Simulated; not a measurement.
## Ga2AsN: zone-centre modes

These are results of DFT PBE, scalar-relativistic, plane waves, PAW, not measurements. Plane waves to 420 eV; Γ-centred k mesh 12×12×12; Fermi-Dirac smearing of 0.15 eV. No spin polarisation. Phonons by linear response, acoustic sum rule imposed.

Equilibrium structure at this level:
```
Ga As N
1.0
     1.81554    1.04821    6.09326
    -1.81554    1.04821    6.09326
     0.00000   -2.09641    6.09326
Ga As N
2 1 1
Cartesian
  0.0000 0.0000 -0.3044
  0.0000 0.0000 9.3870
  0.0000 0.0000 6.8968
  0.0000 0.0000 16.0102
```

The cell was built by swapping an element in a database structure (itself possibly hypothetical) and relaxing; it need not be the stable form of this composition. In a metal, frequencies and elastic constants depend on the k mesh and the smearing, soft modes and shear constants most.

Optical modes at Γ; i marks an imaginary frequency:
```
frequency (cm⁻¹) degeneracy
              81           2
             224           1
             261           2
             264           1
             316           2
             534           1
```

All 9 optical modes at Γ are real: no displacement of atoms at fixed cell lowers the energy to second order. Strains and modes at other wave vectors aren't tested by this run.

Cost: 1 run of about 26 core-minutes, on Intel Xeon Platinum 8488C (Sapphire Rapids) (shared hosts).